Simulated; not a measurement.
An input:

```yaml
crystal:
  lattice:
    - [1.8645550915, -5.4378302337, 0.0]
    - [1.8645550915, 5.4378302337, 0.0]
    - [0.0, 0.0, 4.2862211865]
  atoms:
    - { symbol: As, position: [0.1119198591, 0.8880801409, 0.9443940612] }
    - { symbol: As, position: [0.6119198591, 0.3880801409, 0.5556059388] }
    - { symbol: As, position: [0.8880801409, 0.1119198591, 0.0556059388] }
    - { symbol: As, position: [0.3880801409, 0.6119198591, 0.4443940612] }
hamiltonian:
  xc: pbesol
  pseudopotentials:
    kind: paw
    paw:
      As: "pseudopotentials/As.paw"
basis:
  ecutwfc: 420
  fft_grid_basis: typed
kpoints:
  mp_grid: { grid: [12, 12, 10], shift: [0, 0, 0] }
magnetization:
  spin_polarized: false
scf:
  occupations: { method: fermi_dirac, width: 0.1 }
```

Terminal output

```
Warning: the record states the generating functional pbe (its physics header spells it `PBE`), which answers neither for hamiltonian.xc's functional nor for the pbesol family's — results may be inconsistent (PPs are generated against a specific XC)
Engine: dft, x86_64-unknown-linux-gnu
Pseudopotentials: kind: paw
Pseudopotential: As, paw, valence charge 15, recommended cutoff 420 eV (normal) 
Functional definition: PBEsol
  exchange = pbesol_x
  correlation = pbesol_c
Crystal: 4 atoms, lattice volume = 86.917 Å³
Basis set: ecut = 420 eV, 1687 PW (Γ)
Bands: 35, of which v1, the nominal top of the filled ones, is band 30 counted from 1 (29 counted from 0)
Symmetry: 8 space group operations
Space group: Cmce (ITA 64), of the structure as read, at distance tolerance 4.4e-5 Å
k-points: 258 of 1440
Non-local potential: As, projectors of the file, l = 0: 2, l = 1: 2, l = 2: 3, l = 3: 1
PAW form: soft (Blöchl's): semilocal exchange-correlation on the pseudo side does not see the compensation charge
PAW frozen core: As, regenerated for the run's functional, and the local potential with it (the file was generated under x = pbe(κ = 0.804, μ = 0.2195149727645171), c = pbe(β = 0.06672455060314922))
PAW one-centre angular grid: As, 590 points (default); XC on 64 Gauss nodes
Initial density: superposition of atomic densities (neutral atoms: chi_scale 0, normalization atom), corrected by the library's trained network
Initial wavefunctions: pseudopotential atomic-orbital guess
Functional: x = pbesol(κ = 0.804, μ = 0.12345679012345678), c = pbesol(β = 0.046)
SCF iter   1: F=—  HF=-19251.929901 eV  |F-HF|=—  |Δ(HF+E_count)|=         —  Δρ=2.31e-3  dr2=5.52e-3  ethr=1.77e-3  ⟨swp⟩=5.8  Hψ=34266  notcnv=0
SCF iter   2: F=—  HF=-19251.927812 eV  |F-HF|=—  |Δ(HF+E_count)|=   2.09e-3  Δρ=1.47e-3  dr2=2.62e-3  ethr=9.20e-6  ⟨swp⟩=2.0  Hψ=18798  notcnv=0
SCF iter   3: F=—  HF=-19251.927488 eV  |F-HF|=—  |Δ(HF+E_count)|=   3.25e-4  Δρ=3.61e-4  dr2=2.71e-4  ethr=4.36e-6  ⟨swp⟩=2.0  Hψ=10678  notcnv=0
SCF iter   4: F=—  HF=-19251.927460 eV  |F-HF|=—  |Δ(HF+E_count)|=   2.82e-5  Δρ=1.25e-4  dr2=2.67e-5  ethr=4.52e-7  ⟨swp⟩=3.0  Hψ=17093  notcnv=0
SCF iter   5: F=—  HF=-19251.927460 eV  |F-HF|=—  |Δ(HF+E_count)|=   1.91e-7  Δρ=6.41e-5  dr2=4.57e-6  ethr=4.44e-8  ⟨swp⟩=2.0  Hψ=16768  notcnv=0
SCF iter   6: F=—  HF=-19251.927453 eV  |F-HF|=—  |Δ(HF+E_count)|=   6.65e-6  Δρ=2.09e-5  dr2=1.00e-6  ethr=7.61e-9  ⟨swp⟩=2.0  Hψ=16769  notcnv=0
SCF iter   7: F=—  HF=-19251.927453 eV  |F-HF|=—  |Δ(HF+E_count)|=   5.84e-8  Δρ=6.68e-6  dr2=1.04e-7  ethr=1.67e-9  ⟨swp⟩=2.0  Hψ=10702  notcnv=0
SCF iter   8: F=-19251.927453 eV  HF=-19251.927453 eV  |F-HF|=1.95e-9  |Δ(HF+E_count)|=   9.43e-9  Δρ=1.83e-6  dr2=5.32e-9  ethr=1.67e-10  ⟨swp⟩=2.2  Hψ=17854  notcnv=0
SCF 1 converged in 8 iterations: F = -19251.927453 eV  dr2 = 5.32e-9
SCF converged after 8 iterations
Free energy (F): -19251.927453 eV
Harris-Foulkes:  -19251.927453 eV  (|F-HF|=1.95e-9)
Internal energy: -19251.913155 eV  (E = F + TS)
E sigma→0 (E₀):  -19251.920304 eV
Entropy (-TS):   -0.014298 eV (-3.574 meV/atom)
Fermi energy:    10.174067 eV
--- Per-component energies (eV) ---
  E_band       = -950.714656
  E_kinetic    = 410.622135
  E_local      = -6813.097309  (includes V_loc(G=0)·N_el)
  E_nonlocal   = -2673.437509
  E_hartree    = 3757.202443
  E_xc         = -314.754697
  E_vxc        = -316.765279  (∫ρ·V_xc dr)
  E_paw        = -7169.936767  (= ΣΔE_a)
  E_vpaw       = 927.562353  (= ΣTr[D̂ρ^β])
  E_aug_tail   = 0.000028  (compensation charges beyond the density's cutoff)
  E_ewald      = -6452.377195
  E_core_change = 3.865715  (= ΣΔE_core)
  E_smearing   = -0.014298  (= −TS)
  E_closure    = 0.000000  (closes the sum)
  Σ components = -19251.927453   (vs F -19251.927453, Δ=0.00e0)
```

The run behind this (4 atoms in its input) needed 34 s (wall time) on 2 threads (processor not recorded). The program was a development build.
